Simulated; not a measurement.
# Calculated 91Zr NMR of the central transition for Zr3N4 under strain

Cell: a COD entry, relaxed with PBE at fixed cell and then changed (z stretched by 3 %, ions relaxed).

```
Zr N
1.0
    -3.37000    3.37000    3.47110
     3.37000   -3.37000    3.47110
     3.37000    3.37000   -3.47110
Zr N
6 8
Direct
  0.25000 0.62957 0.37957
  0.37043 0.25000 0.62043
  0.75000 0.87043 0.12043
  0.12957 0.75000 0.87957
  0.62500 0.37500 0.25000
  0.87500 0.12500 0.75000
  0.12953 0.13104 0.13134
  0.86896 0.50030 0.99849
  0.49970 0.99819 0.36866
  0.00181 0.87047 0.50151
  0.37047 0.50181 0.00151
  0.63104 0.62953 0.63134
  0.00030 0.36896 0.49849
  0.49819 0.99970 0.86866
```

Atom numbers follow the list; atoms alike are taken as one site, whose name carries the number of the first.

Computed with an electronic-structure code: DFT, PBE, plane waves and PAW, scalar-relativistic, 420 eV cutoff, Γ-centred 6×6×6 k-points, Fermi–Dirac smearing 0.02 eV.

91Zr has I = 5/2 and Q = -176.0 mb (Pyykkö 2018); at 35.2 T its Larmor frequency is ν₀ = 139.9 MHz. Only the quadrupole interaction is simulated: positions count from each site's isotropic chemical shift, and shift anisotropy, dipolar and J coupling are left out.

Question: Give C_Q, η, the quadrupolar product P_Q = |C_Q|(1 + η²/3)^½, the second-order isotropic shift and the breadth of the pattern (static powder) for each Zr site.

Answer: 

```csv
site,first shell,C_Q (MHz),η,P_Q (MHz),δ_QIS (ppm),breadth (kHz)
Zr1,8 N at 2.22–2.51 Å,-45.3,0.43,46.7,-667,636
Zr5,8 N at 2.21–2.53 Å,-62.3,0.00,62.3,-1190,867
```

δ_QIS = −(ν_Q²/30ν₀²)[I(I+1) − 3/4](1 + η²/3) × 10⁶ ppm with ν_Q = 3|C_Q|/[2I(2I−1)]; it falls as 1/B₀² in ppm, and the breadth as 1/B₀ in kHz.

An axis of threefold or higher order runs through Zr5, so V_zz lies along it and η is zero.

Without spin–orbit coupling (the program notes it for Zr) the gradients can shift by some per cent, and by up to a factor of two, as the program warns.

Cost: the run behind this (14 atoms in its input) needed 39 s of wall time on 4 threads of Intel Xeon Platinum 8259CL (Skylake/Cascade Lake), with a peak memory of 0.86 GiB. Command: `dft run input.yaml --threads 4 --pin off --max-ram 8192MiB --backend cpu --events-out ev --progress --plain --runs-dir out`. The host was shared with other jobs. The program was a development build.
